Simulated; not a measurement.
# LaCuSeO (P4/nmm): a vacancy on O, part 2 of 3

What happens around a vacancy on O in LaCuSeO (P4/nmm)? The defect sits in a supercell of 32 host atoms, whose cell is held.

DFT PBEsol, scalar-relativistic, plane waves, PAW.

### 4 Charge 0: seeking the state of the open shells on a coarse mesh

The input, input.yaml:

```yaml
crystal:
  lattice:
    - [0.0, 8.0344993271, 0.0]
    - [8.0344993271, 0.0, 0.0]
    - [0.0, 0.0, -8.6334073467]
  atoms:
    - { symbol: La, position: [0.5, 0.25, 0.8572599903], spin: 0.5 }
    - { symbol: La, position: [0.0, 0.25, 0.8572599903] }
    - { symbol: La, position: [0.5, 0.75, 0.8572599903], spin: 0.5 }
    - { symbol: La, position: [0.0, 0.75, 0.8572599903] }
    - { symbol: La, position: [0.25, 0.5, 0.1427400097], spin: 0.5 }
    - { symbol: La, position: [0.75, 0.5, 0.1427400097], spin: 0.5 }
    - { symbol: La, position: [0.25, 0.0, 0.1427400097] }
    - { symbol: La, position: [0.75, 0.0, 0.1427400097] }
    - { symbol: Cu, position: [0.0, 0.0, 0.5] }
    - { symbol: Cu, position: [0.5, 0.0, 0.5] }
    - { symbol: Cu, position: [0.0, 0.5, 0.5] }
    - { symbol: Cu, position: [0.5, 0.5, 0.5] }
    - { symbol: Cu, position: [0.25, 0.25, 0.5] }
    - { symbol: Cu, position: [0.75, 0.25, 0.5] }
    - { symbol: Cu, position: [0.25, 0.75, 0.5] }
    - { symbol: Cu, position: [0.75, 0.75, 0.5] }
    - { symbol: O, position: [0.0, 0.5, 1.0] }
    - { symbol: O, position: [0.5, 0.0, 1.0] }
    - { symbol: O, position: [0.0, 0.0, 1.0] }
    - { symbol: O, position: [0.25, 0.25, 0.0] }
    - { symbol: O, position: [0.75, 0.25, 0.0] }
    - { symbol: O, position: [0.25, 0.75, 0.0] }
    - { symbol: O, position: [0.75, 0.75, 0.0] }
    - { symbol: Se, position: [0.0, 0.25, 0.3313540743] }
    - { symbol: Se, position: [0.5, 0.25, 0.3313540743] }
    - { symbol: Se, position: [0.0, 0.75, 0.3313540743] }
    - { symbol: Se, position: [0.5, 0.75, 0.3313540743] }
    - { symbol: Se, position: [0.25, 0.0, 0.6686459257] }
    - { symbol: Se, position: [0.75, 0.0, 0.6686459257] }
    - { symbol: Se, position: [0.25, 0.5, 0.6686459257] }
    - { symbol: Se, position: [0.75, 0.5, 0.6686459257] }
  host:
    lattice:
      - [4.0172496635, 0.0, 0.0]
      - [0.0, 4.0172496635, 0.0]
      - [0.0, 0.0, 8.6334073467]
    atoms:
      - { symbol: La, position: [0.5, 0.0, 0.1427400097] }
      - { symbol: La, position: [0.0, 0.5, 0.8572599903] }
      - { symbol: Cu, position: [0.0, 0.0, 0.5] }
      - { symbol: Cu, position: [0.5, 0.5, 0.5] }
      - { symbol: O, position: [0.0, 0.0, 0.0] }
      - { symbol: O, position: [0.5, 0.5, 0.0] }
      - { symbol: Se, position: [0.5, 0.0, 0.6686459257] }
      - { symbol: Se, position: [0.0, 0.5, 0.3313540743] }
basis:
  ecutwfc: 420
  xc_grid: 2
kpoints:
  mp_grid: { grid: [1, 1, 1], shift: [0.0, 0.0, 0.0] }
hamiltonian:
  xc: pbesol
scf:
  occupations: { method: gaussian, width: 0.02 }
output:
  forces: true
  stress: false
  eigenvalues: true
  populations: true
magnetization:
  spin_polarized: true
```

On the command line:

```sh
$ dft run input.yaml --threads 8 --pin off --max-ram 14336MiB --backend cpu --events-out ev --progress --plain --runs-dir out
```

What it wrote:

```text
Warning: RAYON_NUM_THREADS=8 ignored (pool sized by the plan → 8); use --threads N
La: projections on atomic orbitals take those of the free atom [Kr 4d10] 4f0 5s2 5p6 5d1 6s2, of charge +0.00 (hamiltonian.pseudopotentials.projection_atoms); the dataset's partial waves leave at most 1.9e-5 of an orbital's norm unspanned inside its sphere
Engine: dft, aarch64-unknown-linux-gnu
Pseudopotentials: kind: paw
Pseudopotential: La, paw, valence charge 11, recommended cutoff 420 eV (normal), La.paw
Pseudopotential: Cu, paw, valence charge 19, recommended cutoff 420 eV (normal), Cu.paw
Pseudopotential: O, paw, valence charge 6, recommended cutoff 420 eV (normal), O.paw
Pseudopotential: Se, paw, valence charge 16, recommended cutoff 420 eV (normal), Se.paw
Functional definition: PBEsol
  exchange = pbesol_x
  correlation = pbesol_c
Crystal: 31 atoms, lattice volume = 557.314 Å³
Basis set: ecut = 420 eV, 10917 PW (Γ), exchange–correlation on 108×108×120 points (8 copies of the dense FFT grid, shifted against one another)
Bands: 248, of which v1, the nominal top of the filled ones, is band 205 counted from 1 (204 counted from 0)
Symmetry: 8 space group operations
Space group: P-4m2 (ITA 115), of the structure as read, at distance tolerance 8.2e-5 Å
Magnetic group: BNS 115.283 (UNI 943), of the structure as read, at distance tolerance 8.2e-5 Å
k-points: 1
Non-local potential: La, projectors of the file, l = 0: 3, l = 1: 2, l = 2: 2, l = 3: 3
Non-local potential: Cu, projectors of the file, l = 0: 3, l = 1: 2, l = 2: 3, l = 3: 1
Non-local potential: O, projectors of the file, l = 0: 2, l = 1: 2, l = 2: 1
Non-local potential: Se, projectors of the file, l = 0: 2, l = 1: 2, l = 2: 3, l = 3: 1
PAW form: soft (Blöchl's): semilocal exchange-correlation on the pseudo side does not see the compensation charge
PAW frozen core: La, regenerated for the run's functional, and the local potential with it (the file was generated under x = pbe(κ = 0.804, μ = 0.2195149727645171), c = pbe(β = 0.06672455060314922))
PAW frozen core: Cu, regenerated for the run's functional, and the local potential with it (the file was generated under x = pbe(κ = 0.804, μ = 0.2195149727645171), c = pbe(β = 0.06672455060314922))
PAW frozen core: O, regenerated for the run's functional, and the local potential with it (the file was generated under x = pbe(κ = 0.804, μ = 0.2195149727645171), c = pbe(β = 0.06672455060314922))
PAW frozen core: Se, regenerated for the run's functional, and the local potential with it (the file was generated under x = pbe(κ = 0.804, μ = 0.2195149727645171), c = pbe(β = 0.06672455060314922))
PAW one-centre angular grid: La, 590 points (default); XC on 64 Gauss nodes
PAW one-centre angular grid: Cu, 590 points (default); XC on 64 Gauss nodes
PAW one-centre angular grid: O, 110 points (default); XC on 64 Gauss nodes
PAW one-centre angular grid: Se, 590 points (default); XC on 64 Gauss nodes
Initial density: superposition of atomic densities (chi_scale 0.1, normalization cell, long waves kept (reshape's long-wave potential 0.28 eV rms))
Starting moments: Σ|m| = 2 μB on 4 of 31 sites
Initial wavefunctions: pseudopotential atomic-orbital guess
Functional: x = pbesol(κ = 0.804, μ = 0.12345679012345678), c = pbesol(β = 0.046)
SCF iter   1: F=—  HF=-149464.877451 eV  |F-HF|=—  |Δ(HF+E_count)|=         —  Δρ=5.86e-1 (↑5.84e-1 ↓5.86e-1)  dr2=1.28e4  dr2_m=4.22e-2  M=0.983 μB ∫|m|=1.268 μB  β_m=0.30  ethr=3.10e-3  ⟨swp⟩=7.0  Hψ=1698  notcnv=0
Mixer restart at iter 1: flushing history
preconditioner: auto → Resta (q_TF=auto, 2.592 Å⁻¹)  ε∞=10.9  [insulator: Δε(μ)=0.020 eV  Ē_g=7.912 eV  σ=0.020 eV  W_gap=0.52  n_scr=170 (ndim 8)  ℏωp=24.9 eV  f_vac=0.000  D(μ)=106.98/eV (n_scr^D=1928)  ε∞_Penn≈10.9]
spin=Collinear: Resta preconditioning applied to the charge; magnetization (m = ρ↑ − ρ↓) channel mixes plain (no charge-response kernel on spin).
SCF iter   2: F=—  HF=-149871.516128 eV  |F-HF|=—  |Δ(HF+E_count)|=    4.07e2  Δρ=2.55e-1 (↑2.55e-1 ↓2.52e-1)  dr2=1.54e3  dr2_m=1.15e-1  M=0.000 μB ∫|m|=0.269 μB  β_m=0.26  ethr=3.10e-3  ⟨swp⟩=12.0  Hψ=2789  notcnv=0  defer=74
SCF iter   3: F=—  HF=-149539.524250 eV  |F-HF|=—  |Δ(HF+E_count)|=    3.32e2  Δρ=1.62e-1 (↑1.62e-1 ↓1.60e-1)  dr2=5.27e2  dr2_m=8.11e-2  M=0.000 μB ∫|m|=0.121 μB  β_m=0.40  ethr=3.10e-3  ⟨swp⟩=9.0  Hψ=1316  notcnv=0  defer=68
SCF iter   4: F=—  HF=-149420.194455 eV  |F-HF|=—  |Δ(HF+E_count)|=    1.19e2  Δρ=7.82e-2 (↑7.82e-2 ↓7.53e-2)  dr2=2.05e2  dr2_m=3.14e-2  M=0.000 μB ∫|m|=0.098 μB  β_m=0.55  ethr=3.10e-3  ⟨swp⟩=6.0  Hψ=1204  notcnv=0  defer=74
SCF iter   5: F=—  HF=-149410.596483 eV  |F-HF|=—  |Δ(HF+E_count)|=    9.60e0  Δρ=7.54e-2 (↑7.54e-2 ↓7.38e-2)  dr2=1.73e2  dr2_m=1.36e-2  M=0.000 μB ∫|m|=0.067 μB  β_m=0.77  ethr=3.10e-3  ⟨swp⟩=3.0  Hψ=844  notcnv=0  defer=74
SCF iter   6: F=—  HF=-149387.937313 eV  |F-HF|=—  |Δ(HF+E_count)|=    2.27e1  Δρ=5.44e-2 (↑5.44e-2 ↓5.39e-2)  dr2=1.00e2  dr2_m=2.18e-3  M=0.000 μB ∫|m|=0.037 μB  β_m=0.64  ethr=3.10e-3  ⟨swp⟩=4.0  Hψ=785  notcnv=0  defer=74
SCF iter   7: F=—  HF=-149375.023262 eV  |F-HF|=—  |Δ(HF+E_count)|=    1.29e1  Δρ=3.85e-2 (↑3.85e-2 ↓3.81e-2)  dr2=5.39e1  dr2_m=9.77e-4  M=0.000 μB ∫|m|=0.023 μB  β_m=0.76  ethr=3.10e-3  ⟨swp⟩=4.0  Hψ=862  notcnv=0  defer=74
SCF iter   8: F=—  HF=-149369.402160 eV  |F-HF|=—  |Δ(HF+E_count)|=    5.62e0  Δρ=3.11e-2 (↑3.11e-2 ↓3.07e-2)  dr2=3.57e1  dr2_m=6.07e-4  M=0.000 μB ∫|m|=0.016 μB  β_m=0.88  ethr=3.10e-3  ⟨swp⟩=3.0  Hψ=774  notcnv=0  defer=74
SCF iter   9: F=—  HF=-149363.013581 eV  |F-HF|=—  |Δ(HF+E_count)|=    6.39e0  Δρ=2.05e-2 (↑2.05e-2 ↓2.03e-2)  dr2=1.48e1  dr2_m=2.24e-4  M=0.000 μB ∫|m|=0.010 μB  β_m=0.47  ethr=3.10e-3  ⟨swp⟩=5.0  Hψ=792  notcnv=0  defer=74
[... 5 lines left out ...]
SCF iter  15: F=—  HF=-149358.965140 eV  |F-HF|=—  |Δ(HF+E_count)|=   4.52e-3  Δρ=1.95e-4 (↑1.93e-4 ↓1.95e-4)  dr2=1.03e-3  dr2_m=1.82e-7  M=0.000 μB ∫|m|=0.000 μB  β_m=0.66  ethr=5.78e-6  ⟨swp⟩=4.0  Hψ=928  notcnv=0  defer=70
SCF iter  16: F=—  HF=-149358.965188 eV  |F-HF|=—  |Δ(HF+E_count)|=   4.76e-5  Δρ=1.25e-4 (↑1.25e-4 ↓1.25e-4)  dr2=3.63e-4  dr2_m=2.19e-9  M=0.000 μB ∫|m|=0.000 μB  β_m=0.59  ethr=2.51e-7  ⟨swp⟩=3.0  Hψ=764  notcnv=0  defer=70
SCF iter  17: F=—  HF=-149358.965149 eV  |F-HF|=—  |Δ(HF+E_count)|=   3.93e-5  Δρ=8.88e-5 (↑8.88e-5 ↓8.88e-5)  dr2=1.22e-4  dr2_m=2.30e-9  M=0.000 μB ∫|m|=0.000 μB  β_m=0.50  ethr=8.85e-8  ⟨swp⟩=2.0  Hψ=906  notcnv=0  defer=70
SCF iter  18: F=—  HF=-149358.965131 eV  |F-HF|=—  |Δ(HF+E_count)|=   1.80e-5  Δρ=3.36e-5 (↑3.35e-5 ↓3.36e-5)  dr2=2.03e-5  dr2_m=2.86e-9  M=0.000 μB ∫|m|=0.000 μB  β_m=0.49  ethr=2.97e-8  ⟨swp⟩=2.0  Hψ=906  notcnv=0  defer=70
SCF iter  19: F=—  HF=-149358.965123 eV  |F-HF|=—  |Δ(HF+E_count)|=   7.24e-6  Δρ=2.28e-5 (↑2.28e-5 ↓2.28e-5)  dr2=9.69e-6  dr2_m=6.20e-10  M=0.000 μB ∫|m|=0.000 μB  β_m=0.50  ethr=4.96e-9  ⟨swp⟩=3.0  Hψ=900  notcnv=0  defer=70
SCF iter  20: F=—  HF=-149358.965124 eV  |F-HF|=—  |Δ(HF+E_count)|=   1.34e-7  Δρ=1.93e-5 (↑1.93e-5 ↓1.93e-5)  dr2=5.60e-6  dr2_m=2.20e-10  M=0.000 μB ∫|m|=0.000 μB  β_m=0.49  ethr=2.36e-9  ⟨swp⟩=2.5  Hψ=897  notcnv=0  defer=70
SCF iter  21: F=—  HF=-149358.965123 eV  |F-HF|=—  |Δ(HF+E_count)|=   1.89e-7  Δρ=7.07e-6 (↑7.06e-6 ↓7.07e-6)  dr2=1.35e-6  dr2_m=3.30e-11  M=0.000 μB ∫|m|=0.000 μB  β_m=0.49  ethr=1.37e-9  ⟨swp⟩=2.0  Hψ=655  notcnv=0  defer=70
SCF iter  22: F=—  HF=-149358.965123 eV  |F-HF|=—  |Δ(HF+E_count)|=   8.76e-8  Δρ=5.41e-6 (↑5.40e-6 ↓5.41e-6)  dr2=5.79e-7  dr2_m=1.12e-11  M=0.000 μB ∫|m|=0.000 μB  β_m=0.43  ethr=3.30e-10  ⟨swp⟩=2.0  Hψ=902  notcnv=0  defer=70
SCF iter  23: F=—  HF=-149358.965123 eV  |F-HF|=—  |Δ(HF+E_count)|=   8.75e-8  Δρ=1.96e-6 (↑1.96e-6 ↓1.95e-6)  dr2=1.32e-7  dr2_m=4.75e-12  M=0.000 μB ∫|m|=0.000 μB  β_m=0.50  ethr=1.41e-10  ⟨swp⟩=2.0  Hψ=914  notcnv=0  defer=70
SCF iter  24: F=-149358.965123 eV  HF=-149358.965123 eV  |F-HF|=3.67e-8  |Δ(HF+E_count)|=   1.01e-8  Δρ=1.48e-6 (↑1.48e-6 ↓1.48e-6)  dr2=4.51e-8  dr2_m=1.25e-12  M=0.000 μB ∫|m|=0.000 μB  ethr=2.44e-11  ⟨swp⟩=16.0  Hψ=3071  notcnv=0
SCF 1 converged in 24 iterations: F = -149358.965123 eV  dr2 = 4.51e-8
iteration 24: the least curvature of the free energy that was read at this close is 0.706 (0.706 in the run's own bands): not negative
WARN: the starting moments were not kept: the SCF closed with an absolute magnetisation of 1.8e-6 μB, where they sum to 2 μB in size (4 sites). That is at most 0.1 of that sum. Measured as dr2_m measures the in/out step, that magnetisation stands 9.3e-14 eV from none, at or under the dr2_threshold of 1.0e-7 eV: it is no larger than a step whose dr2_m would equal this threshold. The system may hold no moment; this SCF shows only that its start led to no more than that. To try another start: raise the starting moments (crystal.atoms[].spin, magnetization.per_species, magnetization.initial_magnetization, or on a non-collinear deck that types none of these the spinor_matrix: blocks that start its atoms; where the total moment is fixed, keep their sum and leave initial_magnetization as it is; typed ones take the place of any that the run laid by itself, positive ones on a crystal's lanthanoids without a Hubbard term where scf.initial_density.shell_occupations: [] is typed) or, if the notice of its spin-set hold's release reads "site moments contracting" or "site moments show no strong build", lengthen the hold (scf.mixing.spin_hold: { on: { confirm: 4 } }). Each may lead to a state that holds a moment. A second SCF, from the converged charge density, with the starting moments and any scf.initial_density.shell_occupations laid on it anew, would have followed, and was not run: the deck does not ask for one (magnetization.retry_lost_moments is false, the default). To let it run, set magnetization.retry_lost_moments: true and run the deck again, where that key's refused combinations let it; where memory then withholds it, that run's warning says so.
SCF converged after 24 iterations
Magnetization: 0.0000 μB (205.0000 up, 205.0000 down)
Absolute magnetization: 0.0000 μB (∫|ρ↑−ρ↓|, with the PAW one-centre terms)
Spin contamination: 0.0000 ħ² per cell (⟨S²⟩ above its minimum at these occupations)
Per-site moments (μB) at R_I (Å): [(8.610709605804249e-9, 0.9720672097792268), (8.142492045443469e-9, 0.9720672097792268), (8.610709465820851e-9, 0.9720672097792268), (8.1424920186015e-9, 0.9720672097792268), (8.610709721838707e-9, 0.972067209779227), (8.610709723964323e-9, 0.972067209779227), (8.142492253861714e-9, 0.972067209779227), (8.142492320878397e-9, 0.972067209779227), (-1.2844588392047896e-8, 1.0233390593154899), (-1.3408251127568721e-8, 1.0233390593154899), (-1.3408250722683923e-8, 1.0233390593154899), (5.732116819200087e-9, 1.0233390593154899), (1.4434465350585066e-8, 1.0233390593154899), (1.4434465445379855e-8, 1.0233390593154899), (1.443446521624423e-8, 1.0233390593154899), (1.4434465343290062e-8, 1.0233390593154899), (-5.99382549026884e-8, 0.9720672097792268), (-5.993825526401154e-8, 0.9720672097792268), (-2.0506366314691053e-8, 0.9720672097792268), (-2.1355903480901406e-8, 0.9720672097792268), (-2.1355903366892425e-8, 0.9720672097792268), (-2.1355903665150828e-8, 0.9720672097792268), (-2.135590351762698e-8, 0.9720672097792268), (-8.162938201061136e-9, 1.0233390593154899), (-6.004445917539591e-9, 1.0233390593154899), (-8.162938036505277e-9, 1.0233390593154899), (-6.004445977797006e-9, 1.0233390593154899), (-8.162937925237143e-9, 1.02333905931549), (-8.162938002175331e-9, 1.02333905931549), (-6.0044457771469e-9, 1.02333905931549), (-6.004445798114582e-9, 1.02333905931549)]
Free energy (F): -149358.965123 eV
Harris-Foulkes:  -149358.965123 eV  (|F-HF|=3.67e-8)
Internal energy: -149358.965123 eV  (E = F + TS)
E sigma→0 (E₀):  -149358.965123 eV
Fermi energy:    13.384199 eV
--- Per-component energies (eV) ---
  E_band       = -6075.841429
  E_kinetic    = 6142.208056
  E_local      = -77812.714822  (includes V_loc(G=0)·N_el)
  E_nonlocal   = -413.649406
  E_hartree    = 36151.987767
  E_xc         = -3163.929521
  E_vxc        = -3551.833324  (∫ρ·V_xc dr)
  E_paw        = -71718.328902  (= ΣΔE_a)
  E_vpaw       = -2743.883603  (= ΣTr[D̂ρ^β])
  E_aug_tail   = 0.013993  (compensation charges beyond the density's cutoff)
  E_ewald      = -38555.872599
  E_core_change = 11.320312  (= ΣΔE_core)
  E_smearing   = -0.000000  (= −TS)
  E_closure    = -0.000000  (closes the sum)
  Σ components = -149358.965123   (vs F -149358.965123, Δ=0.00e0)
--- Forces (eV/Å), atoms counted from 1 ---
  atom   1  La    -0.90659108     0.00000000     0.86324169
  atom   2  La    -0.02346534     0.00000000     0.56414343
  atom   3  La     0.90659108     0.00000000     0.86324169
  atom   4  La     0.02346534     0.00000000     0.56414343
  atom   5  La     0.00000000    -0.90659108    -0.86324169
  atom   6  La     0.00000000     0.90659108    -0.86324169
  atom   7  La     0.00000000    -0.02346534    -0.56414343
  atom   8  La     0.00000000     0.02346534    -0.56414343
  atom   9  Cu    -0.00000000     0.00000000     0.00000000
  atom  10  Cu    -0.00000000     0.00000000     0.01353584
  atom  11  Cu     0.00000000     0.00000000    -0.01353584
  atom  12  Cu     0.00000000    -0.00000000     0.00000000
  atom  13  Cu    -0.00379313    -0.00379313     0.00000000
  atom  14  Cu    -0.00379313     0.00379313    -0.00000000
  atom  15  Cu     0.00379313    -0.00379313     0.00000000
  atom  16  Cu     0.00379313     0.00379313    -0.00000000
  atom  17  O     -0.00000000     0.00000000     0.23387663
  atom  18  O      0.00000000     0.00000000    -0.23387663
  atom  19  O     -0.00000000     0.00000000     0.00000000
  atom  20  O      0.35581056     0.35581056     0.00000000
  atom  21  O      0.35581056    -0.35581056    -0.00000000
  atom  22  O     -0.35581056     0.35581056     0.00000000
  atom  23  O     -0.35581056    -0.35581056     0.00000000
  atom  24  Se     0.17275704     0.00000000     0.73908331
  atom  25  Se     0.16696051     0.00000000     0.96649095
  atom  26  Se    -0.17275704     0.00000000     0.73908331
  atom  27  Se    -0.16696051     0.00000000     0.96649095
  atom  28  Se    -0.00000000     0.17275704    -0.73908331
  atom  29  Se    -0.00000000    -0.17275704    -0.73908331
  atom  30  Se     0.00000000     0.16696051    -0.96649095
  atom  31  Se     0.00000000    -0.16696051    -0.96649095
  max |Σ_I F_I| component: 3.33e-16 eV/Å
--- Band table (eV) ---
  k-point 0 ↑: bands = ["-99.5500", "-99.4989", "-99.4988", "-99.4988", "-99.4988", "-99.4150", "-99.4150", "-99.3186", "-57.1137", "-57.0926", "-57.0926", "-57.0558", "-57.0558", "-57.0558", "-57.0558", "-57.0482", "-57.0480", "-57.0476", "-57.0476", "-57.0425", "-57.0425", "-57.0416", "-57.0415", "-56.9827", "-56.9827", "-56.9650", "-56.9650", "-56.9494", "-56.9494", "-56.8725", "-56.8725", "-56.8500", "-35.2942", "-35.2942", "-35.2941", "-35.2941", "-35.2895", "-35.2894", "-35.2893", "-35.2893", "-35.2854", "-35.2853", "-35.2853", "-35.2853", "-35.2532", "-35.2531", "-35.2529", "-35.2529", "-35.2505", "-35.2505", "-35.2505", "-35.2504", "-35.1351", "-35.1350", "-35.1350", "-35.1350", "-35.1303", "-35.1303", "-35.1303", "-35.1302", "-35.1278", "-35.1276", "-35.1276", "-35.1276", "-35.0985", "-35.0984", "-35.0982", "-35.0982", "-35.0958", "-35.0958", "-35.0958", "-35.0957", "-19.5385", "-19.4130", "-19.4130", "-19.4114", "-19.3146", "-19.2360", "-19.2360", "-19.2319", "-7.2256", "-7.0356", "-6.8634", "-6.8634", "-6.7855", "-6.7819", "-5.7344", "-3.4069", "-3.4069", "-3.3751", "-3.3681", "-3.3129", "-3.3129", "-3.2713", "-3.1559", "-3.1527", "-3.1336", "-3.1336", "-3.0982", "-3.0810", "-3.0785", "-3.0049", "-3.0049", "-2.8677", "-2.8677", "-2.1389", "-2.0639", "-2.0639", "-2.0336", "-1.3904", "-1.1849", "-0.8141", "-0.6597", "-0.6597", "-0.6136", "-0.5633", "-0.5009", "-0.5009", "-0.4650", "6.6085", "6.6100", "6.8815", "6.8815", "6.8822", "6.8943", "6.9094", "7.1737", "7.7405", "7.7405", "7.9601", "8.0763", "8.0763", "8.2135", "8.2135", "8.2439", "8.2517", "8.3187", "8.3294", "8.3362", "8.3397", "8.3397", "8.3864", "8.3967", "8.3967", "8.4394", "8.5410", "8.5410", "8.6081", "8.6722", "8.6827", "8.8902", "8.8902", "8.9045", "9.0308", "9.0308", "9.1895", "9.1895", "9.1954", "9.3179", "9.3715", "9.3715", "9.5247", "9.5247", "9.5302", "9.5344", "9.5560", "9.5995", "9.6948", "9.6948", "9.8211", "9.8211", "9.8347", "9.8385", "9.8889", "9.9019", "9.9019", "9.9060", "9.9476", "9.9913", "9.9913", "10.0204", "10.0267", "10.1511", "10.2120", "10.2294", "10.2294", "10.2771", "10.4095", "10.6647", "10.6647", "10.7951", "10.9574", "10.9673", "11.3885", "11.3885", "11.3892", "11.4220", "11.6006", "11.6012", "11.6122", "11.6122", "11.7650", "12.3998", "12.3998", "12.8967", "13.8717", "14.0357", "14.2447", "14.3580", "14.3580", "14.4229", "14.4643", "14.4643", "14.5219", "14.6829", "14.6986", "14.7697", "14.7697", "14.8842", "15.0576", "15.1330", "15.1779", "15.1912", "15.2733", "15.2733", "15.3198", "15.3341", "15.3341", "15.3744", "15.4015", "15.4015", "15.4020", "15.4114", "15.4114", "15.4503", "15.4568", "15.4568", "15.4637", "15.4827", "15.5023", "15.5037", "15.5074", "15.5074", "15.5339", "15.5883", "15.6013", "15.6013", "15.6096"]
[... 1 line left out ...]
--- Löwdin populations: 31 sites ---
  site symbol       q [e]    m [muB]
     0     La     10.4648     0.0000
     1     La     10.3374     0.0000
     2     La     10.4648     0.0000
     3     La     10.3374     0.0000
     4     La     10.4648     0.0000
     5     La     10.4648     0.0000
     6     La     10.3374     0.0000
     7     La     10.3374     0.0000
     8     Cu     18.4730     0.0000
     9     Cu     18.4221     0.0000
    10     Cu     18.4221     0.0000
    11     Cu     18.4302     0.0000
    12     Cu     18.4148     0.0000
    13     Cu     18.4148     0.0000
    14     Cu     18.4148     0.0000
    15     Cu     18.4148     0.0000
    16      O      6.4665    -0.0000
    17      O      6.4665    -0.0000
    18      O      6.4760    -0.0000
    19      O      6.4727    -0.0000
    20      O      6.4727    -0.0000
    21      O      6.4727    -0.0000
    22      O      6.4727    -0.0000
    23     Se     16.5706    -0.0000
    24     Se     16.5705    -0.0000
    25     Se     16.5706    -0.0000
    26     Se     16.5705    -0.0000
    27     Se     16.5706    -0.0000
    28     Se     16.5706    -0.0000
    29     Se     16.5705    -0.0000
    30     Se     16.5705    -0.0000
  spilling = 0.003707 (of n_electrons = 410.000000)
```

Run time: 14 s. Hardware: 8 threads of Arm Neoverse V2, shared host; peak memory 1.2 GiB.

Result: free energy -149358.965 eV, gap on the mesh 0.97 eV, cell moment 0.00 μB.

(Continued in part 3 of 3.)
